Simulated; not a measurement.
BaPtSb-type ThPdGe

Computed with an electronic-structure code (plane waves, PAW, 420 eV cutoff): PBEsol, scalar-relativistic, no spin polarisation, Γ-centred 8×8×8 mesh, 0.05 eV Gaussian smearing. The datasets are the program's generated set soft_2.

```
CELL_PARAMETERS angstrom
4.41452 0.00000 0.00000
-2.20726 3.82308 0.00000
0.00000 0.00000 3.69915
ATOMIC_POSITIONS crystal
Th 0.00000 0.00000 0.00000
Pd 0.66667 0.33333 0.50000
Ge 0.33333 0.66667 0.50000
```

The cell came from substitution into a structure type; whether the compound takes it is for experiment to say.

Cell and atoms are those of this level's equilibrium.

The cell has space group P-6m2 (read at 0.01 Å). In it the stress is 0.02, 0.02, 0.12, 0.00, 0.00, 0.00 GPa, so the shape isn't fully relaxed, and the largest force component 0.000 eV/Å. Each change below starts from this cell, without further relaxation. Stress is in GPa, positive in compression, in the order xx, yy, zz, yz, xz, xy; energies are counted from the cell above and are free energies with the smearing's entropy, which match forces and stress in a metal.

What happens when atom 2 (Pd) is moved by 0.20 Å along z?

The energy changes by 42.4 meV per cell, and the force on it along the shift is -0.462 eV/Å (−F/u = 2.31 eV/Å²). Stress: 0.05, 0.05, 1.12, 0.00, 0.00, 0.00.
| atom | Fx (eV/Å) | Fy | Fz |
| --- | --- | --- | --- |
| Th1 | 0.000 | 0.000 | 0.515 |
| Pd2 | 0.000 | 0.000 | -0.462 |
| Ge3 | 0.000 | 0.000 | -0.054 |
In a harmonic crystal the energy would rise by −½F·u = ½ × 2.31 × 0.20² eV = 46.2 meV, close to the run's value; the rest is anharmonic or numerical.

What stress follows from an engineering strain of 2 % in xx, atoms carried along?

-4.62, -1.75, -1.62, 0.00, 0.00, 0.00 GPa; the energy changes by 18.5 meV per cell.
| atom | Fx (eV/Å) | Fy | Fz |
| --- | --- | --- | --- |
| Th1 | 0.000 | -0.081 | 0.000 |
| Pd2 | 0.000 | 0.096 | 0.000 |
| Ge3 | 0.000 | -0.016 | 0.000 |
The change of the stress over the strain gives a clamped-atom stiffness of about 232 GPa for this component, a secant value that lies under the elastic constant in tension and over it in compression, by several per cent for each per cent of strain.
In a harmonic crystal the energy would rise by V(½Cε² − σ₀ε), with σ₀ the stress of the unstrained cell, = 17.9 meV, which matches.

Spin–orbit coupling, which matters for such heavy elements, is left out.

Timing: 3 timed runs behind this (PBEsol single point; inputs of 3 atoms) took 5.9 to 18 s of wall time each, on 4 threads (processor not recorded). The program was a development build.
